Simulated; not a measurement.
Runs of the program on CuO. It takes space group P4_2/mmc (No. 131, tetragonal). Conventional cell: a = 3.422 Å, b = 3.422 Å, c = 4.260 Å, α = 90.00°, β = 90.00°, γ = 90.00°. Cu (site symmetry mmm) is surrounded by 4 O at 2.02 Å. O (site symmetry -4m2) is surrounded by 4 Cu at 2.02 Å and 2 O at 2.13 Å. Measurements of this composition are mostly on another form, of space group No. 15.

```tsv
level	share of exact exchange	gap on the mesh (eV)	pressure (GPa)
r2SCAN0 form with a typed share of exact exchange	0.35	none	(a)
r2SCAN0	0.25	none	-8.9
r2SCAN0 form with a typed share of exact exchange	0.15	none	-8.5
r2SCAN0 form with a typed share of exact exchange	0.1	none	-8.2
r2SCAN0 form with a typed share of exact exchange	0	none	-7.7
r2SCAN0 form with a typed share of exact exchange	0.5	none	(b)
```

Alike in all rows: task single point; potentials or basis built-in PAW; no spin polarisation; cell as given; k mesh 5 × 5 × 4; cutoff (eV) 500; smearing fermi-dirac 0.05 eV; the mesh is coarse, so values aren't converged.

Estimate the missing entries.

(a) -9.2; (b) -9.5.

Caveats: all runs use coarse meshes; the run has no spin polarisation; the PAW data sets come from PBE, with cores solved anew for the run's functional, which leaves a small shift of forces and pressure; the thresholds are loose for stress (some runs).

A gap of «none» marks a metal or a gap under the smearing width.

Runs at the PBE level aren't shown here.

Run times: 6 timed runs behind this (inputs of 4 atoms) took 1.9 to 77 s of wall time each (median 50 s), on 2 threads of Arm Neoverse V2. For example: r2SCAN0 single point, 49 s. Launch command: `dft run input.yaml --threads 2 --pin off --max-ram 5632MiB --backend cpu --events-out ev --progress --plain --runs-dir out`. The hosts were shared, so the times are rough. The program was a development build.
